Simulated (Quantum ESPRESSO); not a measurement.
# HfGe (Pm-3m) in Quantum ESPRESSO: notebook

Aim: see how the results for HfGe move with the level of theory and the settings. Levels: WC, AM05. Tasks: phonons.

All numbers are computed with Quantum ESPRESSO 7.5; they aren't measurements. Logs are shortened: lines on timing, memory, paths and dates and some standing lists are left out, and cuts for length are marked.

## 1. The crystal as given

The structure is cubic, space group Pm-3m (No. 221). The conventional cell has a = 3.596 Å, b = 3.596 Å, c = 3.596 Å, α = 90.00°, β = 90.00°, γ = 90.00°. Hf (site symmetry m-3m) is surrounded by 8 Ge at 3.11 Å. Around Ge (site symmetry m-3m) lie 8 Hf at 3.11 Å.

The cell was built by a generator and needn't be a form met in nature.

## 2. Phonons, WC

pw.in reads:

```
&CONTROL
  calculation = 'scf'
  prefix = 'pwscf'
  outdir = './tmp'
  pseudo_dir = './pseudo'
  tprnfor = .true.
  tstress = .true.
  disk_io = 'low'
/
&SYSTEM
  ibrav = 0
  nat = 2
  ntyp = 2
  ecutwfc = 45
  ecutrho = 360
  nbnd = 20
  input_dft = 'wc'
  occupations = 'smearing'
  smearing = 'mv'
  degauss = 0.01469973
/
&ELECTRONS
  conv_thr = 4d-10
  electron_maxstep = 120
  mixing_beta = 0.5
/
ATOMIC_SPECIES
Hf   178.4900 hf_pbe_v1.uspp.F.UPF
Ge    72.6300 ge_pbe_v1.4.uspp.F.UPF
CELL_PARAMETERS angstrom
   3.5957693100    0.0000000000    0.0000000000
   0.0000000000    3.5957693100    0.0000000000
   0.0000000000    0.0000000000    3.5957693100
ATOMIC_POSITIONS angstrom
Hf     0.0000000000    0.0000000000    0.0000000000
Ge     1.7978846550    1.7978846550    1.7978846550
K_POINTS automatic
5 5 5 0 0 0
```

relax.in reads:

```
&CONTROL
  calculation = 'vc-relax'
  prefix = 'pwscf'
  outdir = './tmp'
  pseudo_dir = './pseudo'
  tprnfor = .true.
  tstress = .true.
  disk_io = 'low'
  nstep = 40
  forc_conv_thr = 0.0001
  etot_conv_thr = 1d-06
/
&SYSTEM
  ibrav = 0
  nat = 2
  ntyp = 2
  ecutwfc = 45
  ecutrho = 360
  nbnd = 20
  input_dft = 'wc'
  occupations = 'smearing'
  smearing = 'mv'
  degauss = 0.01469973
/
&ELECTRONS
  conv_thr = 4d-10
  electron_maxstep = 120
  mixing_beta = 0.5
/
&IONS
  ion_dynamics = 'bfgs'
/
&CELL
  cell_dynamics = 'bfgs'
  press = 0
  press_conv_thr = 0.2
/
ATOMIC_SPECIES
Hf   178.4900 hf_pbe_v1.uspp.F.UPF
Ge    72.6300 ge_pbe_v1.4.uspp.F.UPF
CELL_PARAMETERS angstrom
   3.5957693100    0.0000000000    0.0000000000
   0.0000000000    3.5957693100    0.0000000000
   0.0000000000    0.0000000000    3.5957693100
ATOMIC_POSITIONS angstrom
Hf     0.0000000000    0.0000000000    0.0000000000
Ge     1.7978846550    1.7978846550    1.7978846550
K_POINTS automatic
5 5 5 0 0 0
```

scf2.in reads:

```
&CONTROL
  calculation = 'scf'
  prefix = 'pwscf'
  outdir = './tmp'
  pseudo_dir = './pseudo'
  tprnfor = .true.
  tstress = .true.
  disk_io = 'low'
/
&SYSTEM
  ibrav = 0
  nat = 2
  ntyp = 2
  ecutwfc = 45
  ecutrho = 360
  nbnd = 20
  input_dft = 'wc'
  occupations = 'smearing'
  smearing = 'mv'
  degauss = 0.01469973
/
&ELECTRONS
  conv_thr = 1d-13
  electron_maxstep = 120
  mixing_beta = 0.5
  startingpot = 'file'
  startingwfc = 'file'
/
ATOMIC_SPECIES
Hf   178.4900 hf_pbe_v1.uspp.F.UPF
Ge    72.6300 ge_pbe_v1.4.uspp.F.UPF
CELL_PARAMETERS angstrom
   3.3167328380    0.0000000000    0.0000000000
   0.0000000000    3.3167328380    0.0000000000
   0.0000000000    0.0000000000    3.3167328380
ATOMIC_POSITIONS angstrom
Hf     0.0000000000    0.0000000000    0.0000000000
Ge     1.6583664190    1.6583664190    1.6583664190
K_POINTS automatic
5 5 5 0 0 0
```

ph.in reads:

```
phonons of HfGe
&INPUTPH
  prefix = 'pwscf'
  outdir = './tmp'
  tr2_ph = 1d-18
  fildyn = 'dyn'
  niter_ph = 90
  alpha_mix(1) = 0.4
/
0.0000000000 0.0000000000 0.0000000000
```

dynmat.in reads:

```
&INPUT
  fildyn = 'dyn'
  asr = 'crystal'
  filout = 'dynmat.disp'
  fileig = 'dynmat.eig'
/
```

Potentials or basis: GBRV 1.5 PBE.

On the command line:

```bash
$ OMP_NUM_THREADS=1 pw.x -in pw.in > pw.out
$ OMP_NUM_THREADS=1 pw.x -in relax.in > relax.out
$ OMP_NUM_THREADS=1 pw.x -in scf2.in > scf2.out
$ OMP_NUM_THREADS=1 ph.x -in ph.in > ph.out
$ OMP_NUM_THREADS=1 dynmat.x -in dynmat.in > dynmat.out
```

pw.out:

```text
This program is part of the open-source Quantum ESPRESSO suite
     for quantum simulation of materials; please cite
         "P. Giannozzi et al., J. Phys.:Condens. Matter 21 395502 (2009);
         "P. Giannozzi et al., J. Phys.:Condens. Matter 29 465901 (2017);
         "P. Giannozzi et al., J. Chem. Phys. 152 154105 (2020);
     in publications or presentations arising from this work. More details at

     IMPORTANT: XC functional enforced from input :
     Exchange-correlation= WC
                           (   1   4  11   4   0   0   0)
     Any further DFT definition will be discarded
     Please, verify this is what you really want

     Message from routine setup:
     using ibrav=0 with symmetry is DISCOURAGED, use correct ibrav instead

     G-vector sticks info
     --------------------
     sticks:   dense  smooth     PW     G-vecs:    dense   smooth      PW
     Sum        1321     665    193                36257    12893    2103

     Using Slab Decomposition

     bravais-lattice index     =            0
     lattice parameter (alat)  =       6.7950  a.u.
     unit-cell volume          =     313.7416 (a.u.)^3
     number of atoms/cell      =            2
     number of atomic types    =            2
     number of electrons       =        26.00
     number of Kohn-Sham states=           20
     kinetic-energy cutoff     =      45.0000  Ry
     charge density cutoff     =     360.0000  Ry
     scf convergence threshold =      4.0E-10
     mixing beta               =       0.5000
     number of iterations used =            8  plain     mixing
     Exchange-correlation= WC
                           (   1   4  11   4   0   0   0)

     celldm(1)=   6.795019  celldm(2)=   0.000000  celldm(3)=   0.000000
     celldm(4)=   0.000000  celldm(5)=   0.000000  celldm(6)=   0.000000

     crystal axes: (cart. coord. in units of alat)
               a(1) = (   1.000000   0.000000   0.000000 )
               a(2) = (   0.000000   1.000000   0.000000 )
               a(3) = (   0.000000   0.000000   1.000000 )

     reciprocal axes: (cart. coord. in units 2 pi/alat)
               b(1) = (  1.000000  0.000000  0.000000 )
               b(2) = (  0.000000  1.000000  0.000000 )
               b(3) = (  0.000000  0.000000  1.000000 )

     PseudoPot. # 1 for Hf read from file:
     hf_pbe_v1.uspp.F.UPF
     Pseudo is Ultrasoft + core correction, Zval = 12.0
     Generated by new atomic code, or converted to UPF format
     Using radial grid of  921 points,  8 beta functions with:
                l(1) =   0
                l(2) =   0
                l(3) =   0
                l(4) =   1
                l(5) =   1
                l(6) =   2
                l(7) =   2
                l(8) =   3
     Q(r) pseudized with  6 coefficients,  rinner =    1.200   1.200   1.200
                                                       1.200   1.200   1.200
                                                       1.200

     PseudoPot. # 2 for Ge read from file:
     ge_pbe_v1.4.uspp.F.UPF
     Pseudo is Ultrasoft + core correction, Zval = 14.0
     Generated by new atomic code, or converted to UPF format
     Using radial grid of  873 points,  6 beta functions with:
                l(1) =   0
                l(2) =   0
                l(3) =   1
                l(4) =   1
                l(5) =   2
                l(6) =   2
     Q(r) pseudized with  8 coefficients,  rinner =    1.400   1.400   1.400
                                                       1.400   1.400

     atomic species   valence    mass     pseudopotential
     Hf               12.00   178.49000     Hf( 1.00)
     Ge               14.00    72.63000     Ge( 1.00)

     48 Sym. Ops., with inversion, found

   Cartesian axes

     site n.     atom                  positions (alat units)
         1        Hf     tau(   1) = (   0.0000000   0.0000000   0.0000000  )
         2        Ge     tau(   2) = (   0.5000000   0.5000000   0.5000000  )

     number of k points=    10  Marzari-Vanderbilt smearing, width (Ry)=  0.0147
                       cart. coord. in units 2pi/alat
        k(    1) = (   0.0000000   0.0000000   0.0000000), wk =   0.0160000
        k(    2) = (   0.0000000   0.0000000   0.2000000), wk =   0.0960000
        k(    3) = (   0.0000000   0.0000000   0.4000000), wk =   0.0960000
        k(    4) = (   0.0000000   0.2000000   0.2000000), wk =   0.1920000
        k(    5) = (   0.0000000   0.2000000   0.4000000), wk =   0.3840000
        k(    6) = (   0.0000000   0.4000000   0.4000000), wk =   0.1920000
        k(    7) = (   0.2000000   0.2000000   0.2000000), wk =   0.1280000
        k(    8) = (   0.2000000   0.2000000   0.4000000), wk =   0.3840000
        k(    9) = (   0.2000000   0.4000000   0.4000000), wk =   0.3840000
        k(   10) = (   0.4000000   0.4000000   0.4000000), wk =   0.1280000

     Dense  grid:    36257 G-vectors     FFT dimensions: (  45,  45,  45)

     Smooth grid:    12893 G-vectors     FFT dimensions: (  30,  30,  30)

     Check: negative core charge=   -0.000002

     Initial potential from superposition of free atoms

     starting charge      23.9991, renormalised to      26.0000

     negative rho (up, down):  1.166E-01 0.000E+00
     Starting wfcs are   22 randomized atomic wfcs

     Self-consistent Calculation

     iteration #  1     ecut=    45.00 Ry     beta= 0.50
     Davidson diagonalization with overlap
     ethr =  1.00E-02,  avg # of iterations =  3.1

     negative rho (up, down):  1.111E-01 0.000E+00

     total energy              =    -370.91027567 Ry
     estimated scf accuracy    <       4.18188114 Ry

     iteration #  2     ecut=    45.00 Ry     beta= 0.50
     Davidson diagonalization with overlap
     ethr =  1.00E-02,  avg # of iterations =  2.0

     negative rho (up, down):  1.113E-01 0.000E+00

     total energy              =    -372.08541590 Ry
     estimated scf accuracy    <       0.32769664 Ry

     iteration #  3     ecut=    45.00 Ry     beta= 0.50
     Davidson diagonalization with overlap
     ethr =  1.26E-03,  avg # of iterations =  2.5

     negative rho (up, down):  1.117E-01 0.000E+00

     total energy              =    -372.16800540 Ry
     estimated scf accuracy    <       0.06916063 Ry

     iteration #  4     ecut=    45.00 Ry     beta= 0.50
     Davidson diagonalization with overlap
     ethr =  2.66E-04,  avg # of iterations =  1.8

     negative rho (up, down):  1.125E-01 0.000E+00

     total energy              =    -372.17634619 Ry
     estimated scf accuracy    <       0.00389532 Ry

     iteration #  5     ecut=    45.00 Ry     beta= 0.50
     Davidson diagonalization with overlap
     ethr =  1.50E-05,  avg # of iterations =  2.8

     negative rho (up, down):  1.126E-01 0.000E+00

     total energy              =    -372.17682843 Ry
     estimated scf accuracy    <       0.00010121 Ry

     iteration #  6     ecut=    45.00 Ry     beta= 0.50
     Davidson diagonalization with overlap
     ethr =  3.89E-07,  avg # of iterations =  2.8

     negative rho (up, down):  1.128E-01 0.000E+00

     total energy              =    -372.17685058 Ry
     estimated scf accuracy    <       0.00000850 Ry

     iteration #  7     ecut=    45.00 Ry     beta= 0.50
     Davidson diagonalization with overlap
     ethr =  3.27E-08,  avg # of iterations =  1.7

     negative rho (up, down):  1.128E-01 0.000E+00

     total energy              =    -372.17685091 Ry
     estimated scf accuracy    <       0.00000057 Ry

     iteration #  8     ecut=    45.00 Ry     beta= 0.50
     Davidson diagonalization with overlap
     ethr =  2.21E-09,  avg # of iterations =  2.0

     negative rho (up, down):  1.128E-01 0.000E+00

     total energy              =    -372.17685110 Ry
     estimated scf accuracy    <       0.00000015 Ry

     iteration #  9     ecut=    45.00 Ry     beta= 0.50
     Davidson diagonalization with overlap
     ethr =  5.86E-10,  avg # of iterations =  2.0

     negative rho (up, down):  1.128E-01 0.000E+00

     total energy              =    -372.17685112 Ry
     estimated scf accuracy    <          3.3E-09 Ry

     iteration # 10     ecut=    45.00 Ry     beta= 0.50
     Davidson diagonalization with overlap
     ethr =  1.28E-11,  avg # of iterations =  2.2

     negative rho (up, down):  1.128E-01 0.000E+00

     End of self-consistent calculation

          k = 0.0000 0.0000 0.0000 (  1575 PWs)   bands (ev):

   -51.6608 -20.2029 -20.2029 -20.2029 -12.9646 -12.9646 -12.9591 -12.9591
   -12.9591   0.7802  10.0404  10.0404  12.5329  12.5329  12.5329  13.7744
    13.8307  13.8307  13.8307  21.1516

          k = 0.0000 0.0000 0.2000 (  1595 PWs)   bands (ev):

   -51.6597 -20.2442 -20.1997 -20.1997 -12.9643 -12.9601 -12.9601 -12.9589
   -12.9587   1.2465   8.6343  10.2473  11.6161  11.6161  12.0491  13.9079
    15.0945  15.0945  16.0569  19.4852

          k = 0.0000 0.0000 0.4000 (  1610 PWs)   bands (ev):

   -51.6578 -20.3099 -20.1945 -20.1945 -12.9638 -12.9615 -12.9615 -12.9585
   -12.9492   2.3896   6.1107  10.6423  10.8415  10.8415  14.0389  14.0868
    17.0538  17.0538  17.0793  17.7433

          k = 0.0000 0.2000 0.2000 (  1590 PWs)   bands (ev):

   -51.6585 -20.2415 -20.2388 -20.1963 -12.9617 -12.9613 -12.9608 -12.9594
   -12.9556   1.6654   8.6009   9.2910  11.0669  11.5439  13.2842  13.5214
    13.6086  16.0199  18.0874  20.1057

          k = 0.0000 0.2000 0.4000 (  1605 PWs)   bands (ev):

   -51.6567 -20.3049 -20.2338 -20.1910 -12.9643 -12.9623 -12.9602 -12.9600
   -12.9471   2.6359   6.6134   9.7131  11.0048  11.1964  13.2927  14.1997
    14.8013  16.6267  16.9443  18.6914

          k = 0.0000 0.4000 0.4000 (  1606 PWs)   bands (ev):

   -51.6549 -20.2973 -20.2963 -20.1851 -12.9688 -12.9636 -12.9631 -12.9564
   -12.9413   3.1123   7.6854   8.5673  10.4348  11.9930  12.5462  13.9527
    14.8624  15.1572  15.4747  20.0682

          k = 0.2000 0.2000 0.2000 (  1601 PWs)   bands (ev):

   -51.6574 -20.2384 -20.2353 -20.2353 -12.9619 -12.9616 -12.9616 -12.9555
   -12.9555   2.0468   9.0987   9.3297   9.3297  12.0007  12.0007  14.1858
    15.2056  15.2056  17.6937  21.5455

          k = 0.2000 0.2000 0.4000 (  1588 PWs)   bands (ev):

   -51.6556 -20.3002 -20.2305 -20.2294 -12.9656 -12.9628 -12.9617 -12.9551
   -12.9460   2.9036   7.0995   9.3236  10.6433  11.3860  12.4166  13.6808
    14.9413  16.8170  16.9589  19.3743

          k = 0.2000 0.4000 0.4000 (  1611 PWs)   bands (ev):

   -51.6538 -20.2931 -20.2923 -20.2239 -12.9679 -12.9641 -12.9638 -12.9505
   -12.9412   3.4523   7.9382   8.2996  10.3924  11.2274  12.7361  12.7398
    15.2193  15.7182  17.1073  19.1229

          k = 0.4000 0.4000 0.4000 (  1586 PWs)   bands (ev):

   -51.6520 -20.2863 -20.2857 -20.2857 -12.9663 -12.9648 -12.9648 -12.9410
   -12.9410   4.2365   7.9118   7.9118   8.7350  12.3120  13.0761  13.0761
    16.0627  16.0627  16.9344  18.1859

     the Fermi energy is    11.1255 ev

!    total energy              =    -372.17685112 Ry
     estimated scf accuracy    <          1.3E-10 Ry
     smearing contrib. (-TS)   =      -0.00135498 Ry
     internal energy E=F+TS    =    -372.17549614 Ry

     The total energy is F=E-TS. E is the sum of the following terms:
     one-electron contribution =    -148.41784248 Ry
     hartree contribution      =      91.17892181 Ry
     xc contribution           =    -133.31359663 Ry
     ewald contribution        =    -181.62297884 Ry

     convergence has been achieved in  10 iterations

     negative rho (up, down):  1.128E-01 0.000E+00

     Forces acting on atoms (cartesian axes, Ry/au):

     atom    1 type  1   force =     0.00000000    0.00000000    0.00000000
     atom    2 type  2   force =     0.00000000    0.00000000    0.00000000

     Total force =     0.000000     Total SCF correction =     0.000000

     Computing stress (Cartesian axis) and pressure

     negative rho (up, down):  1.128E-01 0.000E+00
          total   stress  (Ry/bohr**3)                   (kbar)     P=     -186.20
  -0.00126579   0.00000000   0.00000000         -186.20        0.00        0.00
   0.00000000  -0.00126579   0.00000000            0.00     -186.20        0.00
   0.00000000   0.00000000  -0.00126579            0.00        0.00     -186.20

=------------------------------------------------------------------------------=
   JOB DONE.
=------------------------------------------------------------------------------=
```

Wall time 3.6 min (1 thread of Arm Neoverse V1, shared host); peak memory 0.29 GiB.

Results:

* Free energy: -5064.4402 eV
* Relaxed volume: 18.24 Å³/atom
* Relaxed cell: a = 3.317 Å, b = 3.317 Å, c = 3.317 Å, α = 90.00°, β = 90.00°, γ = 90.00°
* Space group after relaxing (to 0.05 Å): Pm-3m (No. 221)
* Pressure after relaxing: -0.3 GPa
* Band gap on the k mesh: none (metal or under the smearing width)
* Highest phonon frequency at Γ: 141 cm⁻¹

Step by step:
```tsv
step	energy change (eV)	largest force (eV/Å)	pressure (GPa)	volume (Å³)
1	0.0000	0.0000	-18.62	46.49
2	-0.4416	0.0000	-13.91	42.22
3	-0.7244	0.0000	0.64	36.31
4	-0.7247	0.0000	-0.17	36.53
5	-0.7247	0.0000	0.00	36.49
6	-0.7247	0.0000	0.00	36.49
```

Final structure:
```cif
data_structure
_symmetry_space_group_name_H-M 'P 1'
_symmetry_Int_Tables_number 1
_cell_length_a 3.3167
_cell_length_b 3.3167
_cell_length_c 3.3167
_cell_angle_alpha 90.000
_cell_angle_beta 90.000
_cell_angle_gamma 90.000
_cell_volume 36.49
loop_
_atom_site_label
_atom_site_type_symbol
_atom_site_fract_x
_atom_site_fract_y
_atom_site_fract_z
_atom_site_occupancy
Hf1 Hf 0.00000 0.00000 0.00000 1
Ge1 Ge 0.50000 0.50000 0.50000 1
```

Levels at points of the mesh, in eV from the Fermi level:
```tsv
k point	band 11	band 12	band 13	band 14	band 15	band 16
(0.00, 0.00, 0.00)	-1.56	-1.56	1.96	1.96	1.96	3.69
```

Phonon frequencies in cm⁻¹ (negative: imaginary):
```csv
q point,frequencies
"(0.000, 0.000, 0.000)",6 6 6 141 141 141
```

Optical modes at Γ, degenerate ones joined:
```tsv
cm⁻¹	components	symmetry	active in
141	3	T1u	IR
```

Caveat: the k mesh is coarse; the mesh is thin for the phonons of a metal; the potentials were made for another functional, which shifts forces and pressure; the volume moved by over 15 % at a fixed basis, so the end points are rough.

(Continued in part 2 of 2.)
